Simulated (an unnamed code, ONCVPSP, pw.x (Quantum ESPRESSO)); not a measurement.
# Equation-of-state test of one ONCV potential (Sr (Z = 38))

- Element: Sr
- Generator: ONCVPSP 4.0.1
- Type: optimised norm-conserving Vanderbilt (ONCV)
- Functional: PBE
- Relativity: scalar-relativistic
- Frozen core: [Ar] 3d10
- Valence charge: 10
- Reference configuration: 4s2 4p6 5s2
- Partial waves: 4s+5s: rc 2.00 bohr, ncon 5, nbas 9, qcut 3.7 1/bohr, 2 projectors; 4p: rc 1.62 bohr, ncon 3, nbas 7, qcut 8.4 1/bohr, 2 projectors, debl 2.8 Ha; d scattering state at 0.08 Ha: rc 1.82 bohr, ncon 4, nbas 9, qcut 4.5 1/bohr, 1 projector
- Local potential: polynomial inside 1.62 bohr (lpopt 5, dvloc0 -1 Ha)
- Core correction: Teter function, fcfact 5.75, rcfact 1.25

In the d channel the program set the typed energies aside and used 0.050 Ha.

Atomic tests: cutoffs needed: 43 Ha and 56 Ha (the cutoffs (Ha) at which the residual kinetic energy of the hardest occupied pseudo-wave falls to 1 and 0.1 mHa per electron); ghost test: no bound ghost flagged; no localised positive-energy state flagged; largest excitation error: -4.2 meV (all-electron minus pseudo) for 4s2 4p6 5s0, out of 4 test configurations.

Crystal test: bcc Sr in pw.x 7.5, no spin, 10³ k-points, Fermi–Dirac smearing 0.01 Ry, cutoffs 130/520 Ry. The reference is all-electron LAPW (unnamed code) with the same functional, mesh and smearing; V0 and B0 come from Birch–Murnaghan fits to the pressures at five volumes. Errors are pseudo minus all-electron; Δ is the rms difference of the E(V) curves that follow from these fits, minima aligned, over ±6 % about the mean V0. Mesh and smearing are coarse, so the numbers serve the comparison and aren't converged zero-temperature values; the lattice is a test structure that the element need not adopt.

All-electron: a0 = 4.780 Å (V0 = 54.61 Å³/atom), B0 = 11.4 GPa.

How far does the potential miss the all-electron equation of state?

mean pressure error (GPa): -0.01; a0 (Å): 4.778; a0 error (%): -0.04; B0 error (%): +0.1; Δ (meV/atom): 0.2.

```
V (Å³/atom)  P all-electron (GPa)  P pseudo (GPa)
     51.857                  0.64            0.63
     53.221                  0.31            0.29
     54.586                  0.01           -0.01
     55.951                 -0.27           -0.28
     57.315                 -0.51           -0.53
```

At the middle volume, how do free energy and pressure move when the wave cutoff is lowered (ecutrho kept at four times it)?

| cutoff (Ry) | shift of F (meV/atom) | shift of P (GPa) |
| --- | --- | --- |
| 58 | +86.3 | -0.43 |
| 78 | +66.2 | -0.11 |
| 104 | +15.5 | -0.32 |

The 8 pw.x runs together took about 4.6 min on one core of a shared server CPU.
